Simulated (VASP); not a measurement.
# ZnSe: relaxation of the cell

ZnSe, F-43m (no. 216), 2 atoms in the cell. PBEsol; PAW potentials Se, Zn (PBE set).

What the run is for: cell; Relaxation passes: 3.

## Input

INCAR.step1:
```
SYSTEM = ZnSe
GGA      = PS             ! functional
ISMEAR   = 0              ! smearing method
SIGMA    = 0.03           ! smearing width, eV
LWAVE    = .False.        ! write WAVECAR
LCHARG   = .False.        ! write CHGCAR
NSW      = 80             ! ionic steps
PREC     = Accurate       ! precision mode
LASPH    = .True.         ! aspherical terms in the spheres
LREAL    = .False.        ! projectors in reciprocal space
ALGO     = Normal         ! electronic algorithm
EDIFF    = 1E-7           ! SCF threshold, eV
NELM     = 120            ! most SCF steps
GGA_COMPAT= .False.      
IBRION   = 2              ! ionic algorithm
ISIF     = 3              ! what is computed and relaxed
EDIFFG   = -0.002         ! ionic threshold
NELMIN   = 4            
ENCUT    = 720            ! plane-wave cutoff, eV
EFERMI   = MIDGAP       
POTIM    = 0.5            ! step
```

INCAR.step4, as INCAR.step1 but for:
```
- NSW = 80
- IBRION = 2
- ISIF = 3
- EDIFFG = -0.002
- NELMIN = 4
- POTIM = 0.5
+ ISIF = 2
```

KPOINTS:
```
Automatic mesh
0
Gamma
  9 9 9
  0 0 0
```

POSCAR.step1:
```
ZnSe
1.0
    0.0000000000      2.8338000000      2.8338000000
    2.8338000000      0.0000000000      2.8338000000
    2.8338000000      2.8338000000      0.0000000000
Se Zn
1 1
Direct
    0.7500000000      0.7500000000      0.7500000000
    0.0000000000      0.0000000000      0.0000000000
```

Commands (each step's output is kept before the next begins):
```
cat potpaw_PBE.64/Se/POTCAR potpaw_PBE.64/Zn/POTCAR > POTCAR
cp INCAR.step1 INCAR
cp POSCAR.step1 POSCAR
mpirun -np 1 vasp_std > vasp.out
cp CONTCAR POSCAR
mpirun -np 1 vasp_std > vasp.out
cp CONTCAR POSCAR
mpirun -np 1 vasp_std > vasp.out
cp CONTCAR POSCAR
cp INCAR.step4 INCAR
mpirun -np 1 vasp_std > vasp.out
```

## Result

- Volume (A^3): 44.874
- Pressure left (GPa): 0.00
- Ionic steps: 5
- SCF steps in all: 69

Ionic steps, the passes one after another, each with its plane waves set up anew:

| Step | Energy (eV) | Volume (A^3/atom) | Pressure (GPa) | SCF steps |
|---|---|---|---|---|
| 1 | -6.77202 | 22.7566 | -0.89 | 13 |
| 2 | -6.77366 | 22.3408 | 0.28 | 9 |
| 3 | -6.77383 | 22.4370 | 0.00 | 8 |
| 4 | -6.77379 | 22.4370 | -0.00 | 13 |
| 5 | -6.77379 | 22.4370 | -0.00 | 13 |

The volume after each pass is 22.4370, 22.4370, 22.4370 A^3/atom.

VASP 6.6.1 took 152 s on 1 core (AMD EPYC 9R14 (Zen 4)), a shared host.
